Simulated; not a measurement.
Method: DFT PBE, scalar-relativistic, plane waves, PAW. Settings: cutoff 420 eV, Γ-centred meshes spaced at most about 0.3 Å⁻¹, and about 0.25 Å⁻¹ or finer for metals (2π included), Gaussian smearing. Spin is collinear.

Each guess is relaxed in cell and atoms at zero pressure, on a coarse mesh first where it starts far from rest and then on a converged one. The steps can't lower the symmetry of the start, but it can rise. Energies are static (0 K, no zero-point motion).

Two unrelaxed guesses for InWS₄:

A.

```
CELL_PARAMETERS angstrom
4.86511 0.00000 0.00000
0.00000 4.86511 0.00000
0.00000 0.00000 6.94276
ATOMIC_POSITIONS crystal
In 0.50000 0.50000 0.50000
W 0.00000 0.00000 0.00000
S 0.50000 0.00000 0.76288
S 0.00000 0.50000 0.23712
S 0.50000 0.00000 0.23712
S 0.00000 0.50000 0.76288
```

B.

```
CELL_PARAMETERS angstrom
4.18061 0.00000 0.00000
0.00000 4.18061 0.00000
0.00000 0.00000 8.11567
ATOMIC_POSITIONS crystal
In 0.50000 0.50000 0.00000
W 0.50000 0.50000 0.50000
S 0.00000 0.00000 0.50000
S 0.00000 0.50000 0.00000
S 0.50000 0.00000 0.00000
S 0.00000 0.00000 0.00000
```

Question: Which guess leads to the lower structure, and by how much?

Answer: A ends lower, by 1.36 eV/atom. A: P4/mmm at 27.4 Å³/atom → P4/mmm at 19.4 Å³/atom; B: P4/mmm at 23.6 Å³/atom → P4/mmm at 23.0 Å³/atom. Counting S atoms around In and W (those within 1.25 times the shortest such distance or 1.15 times the sum of covalent radii, 1.27 where that leaves under three; the shortest distance is added where it exceeds 1.18 times the sum of covalent radii), the end of A has In 8, W 8 and the end of B has In 4, W 12 from 3.5 Å. End of A. Conventional cell: a = 4.260 Å, c = 6.419 Å. In is surrounded by 8 S at 2.78 Å; S has 2 W at 2.56 Å, 2 In at 2.78 Å, 1 S at 2.83 Å and 4 S at 3.01 Å; W has 8 S at 2.56 Å. End of B. Conventional cell: a = 4.954 Å, c = 5.615 Å. In is surrounded by 4 S at 2.48 Å and 2 W at 2.81 Å; S on a site of symmetry mmm has 2 In at 2.48 Å and 2 S at 2.48 Å; W has 2 In at 2.81 Å; 2 more sites not described.

Ends held by symmetry can be saddle points. These runs have no spin–orbit coupling, which can matter for W. Another magnetic order may lie lower.
